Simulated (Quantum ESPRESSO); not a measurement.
The system is GaN.

```
Ga N
1.0
     5.23038    0.00000    0.00000
    -2.61519    4.52964    0.00000
     0.00000    0.00000    3.39010
Ga N
1 1
Direct
  0.99982 0.00341 0.49910
  0.00118 0.00572 0.99208
```

The cell was built by a generator and needn't be a form met in nature.

The cell isn't the ideal one: atoms moved at random, drawn with an rms of 0.02 Å.

```yaml
Program: Quantum ESPRESSO 7.5
Task: Berry-phase polarisation
Functional: AM05
Potentials_or_basis: SG15 PBE 1.2
Cutoff: 1197 eV
Density_cutoff: 4789 eV
k_mesh: 4 × 4 × 6
Occupations: fermi-dirac, width 0.05 eV
Spin: no spin polarisation
Mixing_beta: 0.5
Most_SCF_iterations: 120
SCF_threshold: 4e-10 Ry
k_points_per_string: 8 × 8 × 12
```

The first run showed a gap, so the response started from a second, tighter run with fixed occupations.

Question: What formal polarisation does the Berry-phase calculation give along the three lattice vectors?

Answer: -0.001, -0.002, -0.314 C/m², each defined up to a quantum of 1.043, 1.043, 0.676 C/m², that is -0.001, -0.001, -0.464 of the quanta. A formal value alone isn't measurable: only its change along an insulating path is.

Berry phases in units of 2π:
```csv
direction,ionic,electronic,their sum is defined modulo
a1,0.004,-0.004,1
a2,0.073,-0.074,1
a3,0.449,-0.913,1
```

The Quantum ESPRESSO run behind this (2 atoms in its input) took 7 min of wall time on one thread of Intel Xeon Platinum 8259CL (Skylake/Cascade Lake). The host was shared with other jobs.
